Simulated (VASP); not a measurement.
# AlP (Imm2) in VASP: further runs, part 2 of 2

VASP 6.6.1.

## (4) Band structure, PBE0

Input file POSCAR:

```
AlP                                     
1.0
    3.8699723759      0.0000000000      0.0000000000
    0.0000000000      5.4729674200      0.0000000000
    0.0000000000      0.0000000000      3.9407999785
  Al              P             
     2     2
Direct
     0.0000000000000000    1.0000000000000000    0.0000000000000000
     0.5000000000000000    0.5000000000000000    0.5000000000000000
     1.0000000000000000    0.2500000000000000    0.5000000000000000
     0.5000000000000000    0.7500000000000000    1.0000000000000000
```

Input file INCAR.step1:

```
ALGO = Normal
EDIFF = 1E-5
ENCUT = 520
GGA = PE
ISIF = 2
ISMEAR = 0
KPAR = 4
LASPH = True
LCHARG = False
LREAL = False
LWAVE = True
NBANDS = 16
NELM = 80
PREC = Accurate
SIGMA = 0.02
```

Input file INCAR.step2:

```
AEXX = 0.25
ALGO = Normal
EDIFF = 1E-6
ENCUT = 520
GGA = PE
HFRCUT = -1
ISIF = 2
ISMEAR = 0
ISTART = 1
KPAR = 4
LASPH = True
LCHARG = False
LHFCALC = True
LREAL = False
LWAVE = False
NBANDS = 16
NELM = 80
PREC = Accurate
PRECFOCK = Fast
SIGMA = 0.02
```

Input file KPOINTS:

```
k-points
0
Gamma
  5 4 5
```

Input file KPOINTS_OPT:

```
path GXMGZRAZ,XR,MA
10
line-mode
reciprocal
 0.0000000000  0.0000000000  0.0000000000  G
 0.0000000000  0.0000000000 -0.5000000000  X

 0.0000000000  0.0000000000 -0.5000000000  X
-0.5000000000  0.0000000000 -0.5000000000  M

-0.5000000000  0.0000000000 -0.5000000000  M
 0.0000000000  0.0000000000  0.0000000000  G

 0.0000000000  0.0000000000  0.0000000000  G
 0.0000000000 -0.5000000000  0.0000000000  Z

 0.0000000000 -0.5000000000  0.0000000000  Z
 0.0000000000 -0.5000000000 -0.5000000000  R

 0.0000000000 -0.5000000000 -0.5000000000  R
-0.5000000000 -0.5000000000 -0.5000000000  A

-0.5000000000 -0.5000000000 -0.5000000000  A
 0.0000000000 -0.5000000000  0.0000000000  Z

 0.0000000000  0.0000000000 -0.5000000000  X
 0.0000000000 -0.5000000000 -0.5000000000  R

-0.5000000000  0.0000000000 -0.5000000000  M
-0.5000000000 -0.5000000000 -0.5000000000  A
```

Potentials or basis: VASP PAW PBE potentials, release 64 (Al, P).

Run with:

```sh
$ cat potpaw_PBE.64/Al/POTCAR potpaw_PBE.64/P/POTCAR > POTCAR
$ cp INCAR.step1 INCAR
$ mpirun -np 4 vasp_std > vasp.out
$ cp INCAR.step2 INCAR
$ mpirun -np 4 vasp_std > vasp.out
```

OUTCAR:

```text
AEXX = 0.25
   EDIFF = 1E-6
   ENCUT = 520
   GGA = PE
   ISIF = 2
   ISMEAR = 0
   ISTART = 1
   LASPH = True
   LHFCALC = True
   LREAL = False
   NELM = 80
   PREC = Accurate
   PRECFOCK = Fast

 ion  position               nearest neighbor table
   1  0.000  0.000  0.000-   4 2.37   4 2.37   3 2.40   3 2.40
   2  0.500  0.500  0.500-   3 2.37   3 2.37   4 2.40   4 2.40
   3  0.000  0.250  0.500-   2 2.37   2 2.37   1 2.40   1 2.40
   4  0.500  0.750  0.000-   1 2.37   1 2.37   2 2.40   2 2.40

  LATTYP: Found a simple orthorhombic cell.
 ALAT       =     3.8699723759
 B/A-ratio  =     1.0183018367
 C/A-ratio  =     1.4142135624

  Lattice vectors:

 A1 = (  -3.8699723759,   0.0000000000,   0.0000000000)
 A2 = (   0.0000000000,   0.0000000000,   3.9407999785)
 A3 = (   0.0000000000,   5.4729674200,   0.0000000000)

Analysis of symmetry for initial positions (statically):
=====================================================================
 Subroutine PRICEL returns following result:

  LATTYP: Found a body centered orthorhombic cell.
 ALAT       =     3.8699723759
 B/A-ratio  =     1.0183018367
 C/A-ratio  =     1.4142135624

  Lattice vectors:

 A1 = (   1.9349861879,   2.7364837100,   1.9703999893)
 A2 = (  -1.9349861880,   2.7364837100,  -1.9703999893)
 A3 = (  -1.9349861880,  -2.7364837100,   1.9703999893)

   2 primitive cells build up your supercell.

 Routine SETGRP: Setting up the symmetry group for a
 simple orthorhombic supercell.

 Subroutine GETGRP returns: Found  4 space group operations
 (whereof  4 operations were pure point group operations)
 out of a pool of  8 trial point group operations.

The static configuration has the point symmetry C_2v.

Analysis of symmetry for dynamics (positions and initial velocities):
=====================================================================
 Subroutine PRICEL returns following result:

  LATTYP: Found a body centered orthorhombic cell.
 ALAT       =     3.8699723759
 B/A-ratio  =     1.0183018367
 C/A-ratio  =     1.4142135624

  Lattice vectors:

 A1 = (   1.9349861879,   2.7364837100,   1.9703999893)
 A2 = (  -1.9349861880,   2.7364837100,  -1.9703999893)
 A3 = (  -1.9349861880,  -2.7364837100,   1.9703999893)

   2 primitive cells build up your supercell.

 Routine SETGRP: Setting up the symmetry group for a
 simple orthorhombic supercell.

 Subroutine GETGRP returns: Found  4 space group operations
 (whereof  4 operations were pure point group operations)
 out of a pool of  8 trial point group operations.

The dynamic configuration has the point symmetry C_2v.

 Subroutine INISYM returns: Found  4 space group operations
 (whereof  4 operations are pure point group operations),
 and found     2 'primitive' translations

[... 44 lines left out ...]
 Subroutine IBZKPT returns following result:
 ===========================================

 Found     27 irreducible k-points:

 Following reciprocal coordinates:
            Coordinates               Weight
  0.000000  0.000000  0.000000      1.000000
  0.200000  0.000000  0.000000      2.000000
  0.400000  0.000000  0.000000      2.000000
  0.000000  0.250000  0.000000      2.000000
  0.200000  0.250000  0.000000      4.000000
  0.400000  0.250000  0.000000      4.000000
[... 16 lines left out ...]
  0.200000  0.250000  0.400000      8.000000
  0.400000  0.250000  0.400000      8.000000
 [... further k-points ...]
   k-points           NKPTS =     27   k-points in BZ     NKDIM =    100   number of bands    NBANDS=     16
   number of dos      NEDOS =    301   number of ions     NIONS =      4
   total plane-waves  NPLWV =  37800
   dimension x,y,z NGX =    30 NGY =   42 NGZ =   30
   dimension x,y,z NGXF=    60 NGYF=   84 NGZF=   60
   ions per type =               2   2
   NGX,Y,Z   is equivalent  to a cutoff of  12.89, 12.76, 12.66 a.u.
   NGXF,Y,Z  is equivalent  to a cutoff of  25.77, 25.52, 25.31 a.u.
 SYSTEM =  unknown system
   PREC   = accura    normal or accurate (medium, high low for compatibility)
   ISTART =      1    job   : 0-new  1-cont  2-samecut
   ICHARG =      0    charge: 1-file 2-atom 10-const
   ISPIN  =      1    spin polarized calculation?
   LNONCOLLINEAR =      F non collinear calculations
   LSORBIT =      F    spin-orbit coupling
   LASPH  =      T    aspherical Exc in radial PAW
   ENCUT  =  520.0 eV  38.22 Ry    6.18 a.u.   7.20 10.18  7.33*2*pi/ulx,y,z
   NELM   =     80;   NELMIN=  2; NELMDL=  0     # of ELM steps
   EDIFF  = 0.1E-05   stopping-criterion for ELM
   LREAL  =      F    real-space projection
   EDIFFG = 0.1E-04   stopping-criterion for IOM
   NSW    =      0    number of steps for IOM
   IBRION =     -1    ionic relax: 0-MD 1-quasi-New 2-CG
   NFREE  =      0    steps in history (QN), initial steepest desc. (CG)
   ISIF   =      2    stress and relaxation
   ISYM   =      3    0-nonsym 1-usesym 2-fastsym
   POTIM  = 0.5000    time-step for ionic-motion
   TEBEG  =    0.0;   TEEND  =   0.0 temperature during run
   PSTRESS=    0.0 pullay stress
   NELECT =      16.0000    total number of electrons
   NUPDOWN=      -1.0000    fix difference up-down
   EMIN   =  10.00;   EMAX   =-10.00  energy-range for DOS
   EFERMI =   0.00;   METHOD = LEGACY
   ISMEAR =     0;   SIGMA  =   0.02  broadening in eV -4-tet -1-fermi 0-gaus
   EFERMI_NEDOS =   21; number of points for ismear=-14 and -15
   IALGO  =     38    algorithm
   IMIX   =      1    mixing-type and parameters
     AMIX     =   0.40;   BMIX     =  1.00
     AMIX_MAG =   1.60;   BMIX_MAG =  1.00
  volume/ion in A,a.u.               =      20.87       140.82
  Fermi-wavevector in a.u.,A,eV,Ry     =   0.943937  1.783783 12.123029  0.891018
  Thomas-Fermi vector in A             =   2.071693
   LORBIT       =      0    0 simple, 1 ext, 2 COOP (PROOUT), +10 PAW based schemes
   GGA     = PE    functional components
   LHFCALC =     T    Hartree Fock is set to
   PRECFOCK=fast      Normal, Fast or Accurate (Low or Medium for compatibility)
   ENCUT4O =  -1.0   cutoff for four orbital integrals eV
   NKREDX  =     1    reduce k-point grid by
   NKREDY  =     1    reduce k-point grid by
   NKREDZ  =     1    reduce k-point grid by
   AEXX    =    0.2500 exact exchange contribution
   HFSCREEN=    0.0000 screening length (either q_TF or 0.3 A-1)
   HFSCREENC=   0.0000 screening length for correlation (either q_TF or 0.3 A-1)
   ENCUTFOCK=  -1.0 apply spherical cutoff to Coloumb kernel
   IVDW    =     0    specifies the selected vdW correction
   LEPSILON=     F    determine dielectric tensor
   LRPA    =     F    only Hartree local field effects (RPA)
 non-spin polarized calculation
 Gauss-broadening in eV      SIGMA  =   0.02
  energy-cutoff  :      520.00
  volume of cell :       83.47
 maximum number of plane-waves:      2273
 NGX is ok and might be reduce to    30
  NGX = 16; NGY = 24; NGZ = 16

 number of electron      16.0000004 magnetization

 Free energy of the ion-electron system (eV)
  ---------------------------------------------------
  ext. energy  EPLUGINS =         0.00000000
  ---------------------------------------------------
  free energy    TOTEN  =       -25.77191178 eV

  energy without entropy =      -25.77191178  energy(sigma->0) =      -25.77191178

 E-fermi :   3.6947     XC(G=0):  -7.2210

 val. band max:        3.5712824418   @ k =   0.0000   0.0000   0.0000
 cond. band min:       6.4907388404   @ k =   0.0000   0.0000   0.0000
 fundamental gap:      2.9194563987
 Fermi energy:         3.6946874605

 k-point     1 :       0.0000    0.0000    0.0000
  band No.  band energies     occupation
      1      -9.1855      2.00000
      2      -6.6423      2.00000
      3      -2.2821      2.00000
      4       1.0825      2.00000
      5       1.2558      2.00000
      6       3.4751      2.00000
[... 433 lines left out ...]
      3      -2.0768      2.00000
      4      -1.7669      2.00000
      5      -0.0433      2.00000
      6       0.7570      2.00000
[... 8 lines left out ...]
     15      14.3326      0.00000
     16      14.8984      0.00000

 [... further k-points ...]
[... 5 lines left out ...]
  --------------------------------------------------------------------------------------
  -------------------------------------------------------------------------------------
  Total       -0.1926676     -0.7642373     -1.8383586      0.0000000      0.0000000      0.0000000
  in kB       -3.6983166    -14.6697825    -35.2878896      0.0000000      0.0000000      0.0000000
  external PRESSURE =     -17.8853296 kB  Pullay stress =       0.0000000 kB

 VOLUME and BASIS-vectors are now :
 -----------------------------------------------------------------------------
  energy-cutoff  :      520.00
  volume of cell :       83.47
      direct lattice vectors                 reciprocal lattice vectors
     3.869972376  0.000000000  0.000000000     0.258399777  0.000000000  0.000000000
     0.000000000  5.472967420  0.000000000     0.000000000  0.182716235  0.000000000
     0.000000000  0.000000000  3.940799978     0.000000000  0.000000000  0.253755584

 POSITION                                       TOTAL-FORCE (eV/Angst)
 -----------------------------------------------------------------------------------
      0.00000      0.00000      0.00000         0.000000      0.135571      0.000000
      1.93499      2.73648      1.97040         0.000000      0.135571      0.000000
      0.00000      1.36824      1.97040         0.000000     -0.135571      0.000000
      1.93499      4.10473      0.00000         0.000000     -0.135571      0.000000
 -----------------------------------------------------------------------------------
    total drift:                               -0.000000     -0.000485      0.000000

  FREE ENERGIE OF THE ION-ELECTRON SYSTEM (eV)
  ---------------------------------------------------
  free  energy   TOTEN  =       -25.7719117759 eV

  energy  without entropy=      -25.7719117759  energy(sigma->0) =      -25.77191178
```

It took 8.5 min on 4 MPI ranks of AMD EPYC 9R45 (Zen 5), shared host; peak memory 0.31 GiB.

What came out:

* Free energy: -25.7719 eV
* Pressure: -1.8 GPa
* Largest force: 0.136 eV/Å
* Band gap on the k mesh: 2.92 eV
* Band gap along the path: 2.92 eV

Forces in eV/Å, atoms in the order of the input:
```
Al   0.000  0.136  0.000
Al   0.000  0.136  0.000
P    0.000 -0.136  0.000
P    0.000 -0.136  0.000
```

Stress tensor (GPa, compression positive):
```
-0.37  0.00  0.00
 0.00 -1.47  0.00
 0.00  0.00 -3.53
```

Levels at the corners of the path, in eV from the valence-band top:
| point | band 5 | band 6 | band 7 | band 8 | band 9 | band 10 | band 11 | band 12 |
| --- | --- | --- | --- | --- | --- | --- | --- | --- |
| Γ | -2.32 | -0.10 | -0.04 | 0.00 | 2.92 | 3.85 | 4.61 | 5.98 |
| X | -3.09 | -3.09 | -0.98 | -0.98 | 5.29 | 5.29 | 7.78 | 7.78 |
| X | -3.09 | -3.09 | -0.98 | -0.98 | 5.29 | 5.29 | 7.78 | 7.78 |
| M | -2.32 | -2.32 | -2.30 | -2.30 | 2.95 | 2.95 | 3.90 | 3.90 |
| M | -2.32 | -2.32 | -2.30 | -2.30 | 2.95 | 2.95 | 3.90 | 3.90 |
| Γ | -2.32 | -0.10 | -0.04 | 0.00 | 2.92 | 3.85 | 4.61 | 5.98 |
| Γ | -2.32 | -0.10 | -0.04 | 0.00 | 2.92 | 3.85 | 4.61 | 5.98 |
| Z | -1.56 | -1.56 | -1.42 | -1.42 | 4.27 | 4.27 | 5.61 | 5.61 |
| Z | -1.56 | -1.56 | -1.42 | -1.42 | 4.27 | 4.27 | 5.61 | 5.61 |
| R | -0.90 | -0.90 | -0.79 | -0.79 | 4.26 | 4.26 | 6.42 | 6.42 |
| R | -0.90 | -0.90 | -0.79 | -0.79 | 4.26 | 4.26 | 6.42 | 6.42 |
| A | -3.47 | -3.47 | -3.07 | -3.07 | 5.88 | 5.88 | 7.66 | 7.66 |
| A | -3.47 | -3.47 | -3.07 | -3.07 | 5.88 | 5.88 | 7.66 | 7.66 |
| Z | -1.56 | -1.56 | -1.42 | -1.42 | 4.27 | 4.27 | 5.61 | 5.61 |
| X | -3.09 | -3.09 | -0.98 | -0.98 | 5.29 | 5.29 | 7.78 | 7.78 |
| R | -0.90 | -0.90 | -0.79 | -0.79 | 4.26 | 4.26 | 6.42 | 6.42 |
| M | -2.32 | -2.32 | -2.30 | -2.30 | 2.95 | 2.95 | 3.90 | 3.90 |
| A | -3.47 | -3.47 | -3.07 | -3.07 | 5.88 | 5.88 | 7.66 | 7.66 |

Caveat: the PAW data sets were made with another functional, which shifts forces and pressure a little.

## (5) Overview

```tsv
level	spin	k mesh	grid for exact exchange (PRECFOCK)	screening parameter	exchange at q = 0	gap on the mesh (eV)	pressure (GPa)	largest force (eV/Å)
PBE	non-collinear, zero start, SOC	6 × 5 × 6	-	-	-	-	0.0	0.14
HSE06	off	5 × 4 × 5	Fast	0.2 1/A	-	2.26	-1.7	0.14
PBE0	off	5 × 4 × 5	Fast	-	truncated	2.92	-1.8	0.14
```

Alike in all rows: task band structure; potentials or basis VASP PAW PBE potentials, release 64 (Al, P); cell as given; cutoff (eV) 520; smearing gaussian 0.02 eV.

The pressure there spans -1.8 GPa (PBE0) to 0.0 GPa (PBE); a positive pressure means that this level wants a larger cell, a negative one a smaller.

Caveats: the PAW data sets were made with another functional, which shifts forces and pressure a little (some runs).

Absolute energies hang on the potentials; compare differences alone.
